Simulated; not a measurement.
Computed with DFT PBE, scalar-relativistic, plane waves, PAW. All cells share a 420 eV cutoff and Γ-centred k meshes spaced at most about 0.3 Å⁻¹ (about 0.25 or finer for metals, 2π included). No spin polarisation in the final relaxations.

Temperature and zero-point effects are left out.

Compare these two cells of LuHf₂O₂, each relaxed at this level.

A.

```
Lu Hf O
1.0
     5.77644    0.00000    0.00000
    -2.88822    5.00254    0.00000
     0.00000    0.00000    3.97648
Lu Hf O
1 2 2
Cartesian
  0.0000 0.0000 1.9882
  0.0000 3.3350 1.9882
  2.8882 1.6675 1.9882
  0.0000 3.3350 0.0000
  2.8882 1.6675 0.0000
```

B.

```
Lu Hf O
1.0
     3.26141   -4.54728    0.00000
     3.26141    4.54728    0.00000
     0.00000    0.00000    2.94441
Lu Hf O
1 2 2
Cartesian
  0.0000 0.0000 0.0000
  3.2614 -1.3962 1.4722
  3.2614 1.3962 1.4722
  4.3875 0.0000 0.0000
  2.1353 0.0000 0.0000
```

Task: Which is lower in energy, and by how much?

Result: B is lower, by 245 meV/atom. A has space group P6/mmm (No. 191), 23.0 Å³/atom and no gap on its mesh; B has space group Cmmm (No. 65), 17.5 Å³/atom and no gap. Counting O atoms around Hf and Lu (those within 1.25 times the shortest such distance or 1.15 times the sum of covalent radii; the shortest distance is added where it is long for a bond), A has Lu 12 from 3.9 Å, Hf 2 and B has Lu 2, Hf 4. The denser one is the lower, and pressure would at first widen the difference. Both come from invented guesses. A third cell relaxed alike, in Cmmm, lies 0.39 eV/atom below the lower of the two.

These runs have no spin–orbit coupling, which can matter for Hf. In P6/mmm, Cmmm an odd number of electrons in the primitive cell allows no gap without spin; a larger cell or a magnetic state could open one. A magnetic state wasn't ruled out in cells without spin, among them P6/mmm. Cells relaxed within their symmetry can be saddle points.

Run times: 3 of the runs behind this (PBE cell relaxation; inputs of 5 atoms) needed 90 s to 6.7 min of wall time each, on one thread of Intel Xeon Platinum 8259CL (Skylake/Cascade Lake). Launch command: `dft run input.yaml --threads 1 --pin off --max-ram 2560MiB --backend cpu --events-out ev --progress --plain --runs-dir out`. The hosts were shared, so the times are rough. The program was a development build.
